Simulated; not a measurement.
Here is an unrelaxed guess for Zr2TiO6.

```xyz
9
Lattice="3.6419 0.0000 0.0000 -1.8210 3.1540 0.0000 0.0000 0.0000 8.9209" Properties=species:S:1:pos:R:3 pbc="T T T"
Zr    0.0000    2.1027    5.9472
Zr    1.8210    1.0513    2.9736
Ti    0.0000    0.0000    0.0000
O     0.0000    2.1027    8.1775
O     1.8210    1.0513    5.2038
O     0.0000    0.0000    2.2302
O     0.0000    0.0000    6.6906
O     0.0000    2.1027    3.7170
O     1.8210    1.0513    0.7434
```

Level of theory: DFT PBE, scalar-relativistic, plane waves, PAW. Plane waves to 420 eV, a k mesh through Γ of 6×6×2 on the computed 9-atom cell and Gaussian smearing (0.10 eV); collinear spin from starting moments 0.0 0.0 1.0 0.0 0.0 0.0 0.0 0.0 0.0 μB.

Formation energies are uncorrected and refer to the elements' standard structures at the same level (O₂ as a molecule).

Question: Estimate its pressure, forces and energy as it stands.

Answer: The pressure is -13.6 GPa (the mean over three directions, positive in compression), the largest force is 0.85 eV/Å, and the energy is −3.07 eV/atom against the elements. The shortest distance is 2.23 Å.

Question: How much does it gain on relaxing, and where does it end?

Answer: Relaxing gains about 0.06 eV/atom in 10 ionic steps and ends at −3.130 eV/atom on the finer mesh. The symmetry stays P-3m1 (No. 164). The volume per atom shrinks by 7.0 %, from 11.4 to 10.6 Å³. The shortest distance goes from 2.23 Å (Ti–O and Zr–O) to 2.03 Å (Ti–O). Conventional cell: a = 3.578 Å, c = 8.595 Å. Zr has 8 O at 2.17–2.27 Å and 3 Ti at 3.47 Å; around Ti lie 2 O at 2.03 Å, 6 O at 2.15 Å and 6 Zr at 3.47 Å; O on its first site has 3 Ti at 2.15 Å, 1 Zr at 2.17 Å and 6 O at 2.40–2.51 Å; 2 more sites not described.

The last run used a 12×12×4 mesh (in the run's order of axes) for its 9-atom cell and Gaussian smearing of 0.02 eV. The relaxation can't lower the symmetry of the start. A later test with randomly moved atoms led to a structure 10 meV/atom lower, so this end is a saddle point or a shallow minimum.

Wall-clock times with 9 atoms in the input, where recorded: PBE single point, 17 s; PBE cell relaxation (2 runs), 64 to 75 s each. They ran on one thread of Arm Neoverse V2. Launch command: `dft run input.yaml --threads 1 --pin off --max-ram 2560MiB --backend cpu --events-out ev --progress --plain --runs-dir out`. Each time covers all that its run computed. The hosts were shared with other jobs. The program was a development build.
